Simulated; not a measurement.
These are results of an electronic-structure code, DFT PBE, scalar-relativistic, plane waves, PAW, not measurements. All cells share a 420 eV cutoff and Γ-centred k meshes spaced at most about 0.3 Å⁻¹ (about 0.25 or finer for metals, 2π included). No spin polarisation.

Temperature and zero-point effects are left out.

Problem. Order these relaxed structures of Nb3GeP3S by energy, lowest first, with the energy over the lowest of them.
A.

```
Nb Ge P S
1.0
     3.46745    2.00193    2.99116
    -3.46745    2.00193    2.99116
     0.00000   -4.00387    2.99116
Nb Ge P S
3 1 3 1
Direct
  0.85209 0.54158 0.32948
  0.54158 0.32948 0.85209
  0.32948 0.85209 0.54158
  0.01544 0.01544 0.01544
  0.03936 0.52132 0.83704
  0.52132 0.83704 0.03936
  0.83704 0.03936 0.52132
  0.36369 0.36369 0.36369
```

B.

```
Nb Ge P S
1.0
     3.41698   -3.50537    0.00000
     3.41698    3.50537    0.00000
    -0.29635    0.00000    5.29726
Nb Ge P S
3 1 3 1
Cartesian
  1.5590 -1.6745 1.7098
  1.5590 1.6745 1.7098
  3.3561 0.0000 5.0489
  6.6357 0.0000 0.0212
  1.4593 -1.6235 4.3637
  1.4593 1.6235 4.3637
  -0.1431 0.0000 2.7739
  3.3567 0.0000 2.3460
```

C.

```
Nb Ge P S
1.0
     3.59585    0.00000    0.00000
     0.00000    3.59585    0.00000
     0.00000    0.00000   10.52647
Nb Ge P S
3 1 3 1
Direct
  0.50000 0.50000 0.27889
  0.00000 0.00000 0.50000
  0.50000 0.50000 0.72111
  0.00000 0.00000 0.00000
  0.00000 0.00000 0.24044
  0.50000 0.50000 0.50000
  0.00000 0.00000 0.75957
  0.50000 0.50000 0.00000
```

Solution. C (0 meV/atom), B (76 meV/atom), A (88 meV/atom). Forms: C P4/mmm; B Cm; A R3. Counting P or S atoms around Ge and Nb (for each partner element, those within 1.25 times its shortest distance or 1.15 times the sum of covalent radii, where it is the nearest in units of that sum or under 1.3; a plus sign parts groups by distance over the sum of covalent radii; a slash parts the counts of unlike sites): C has Nb 5+1/6, Ge 6; B has Nb 6, Ge 6; A has Nb 7, Ge 6. Origin: A and C, invented; B, invented, then shaken at random and relaxed again. The lowest form computed isn't among them: it has space group P4mm (No. 99), 17.3 Å³/atom and lies 24 meV/atom below the best shown.

For metals, differences of a few meV/atom aren't resolved. Cells relaxed within their symmetry can be saddle points. Some candidate types were left out of the draw beforehand, so a known form may be missing.
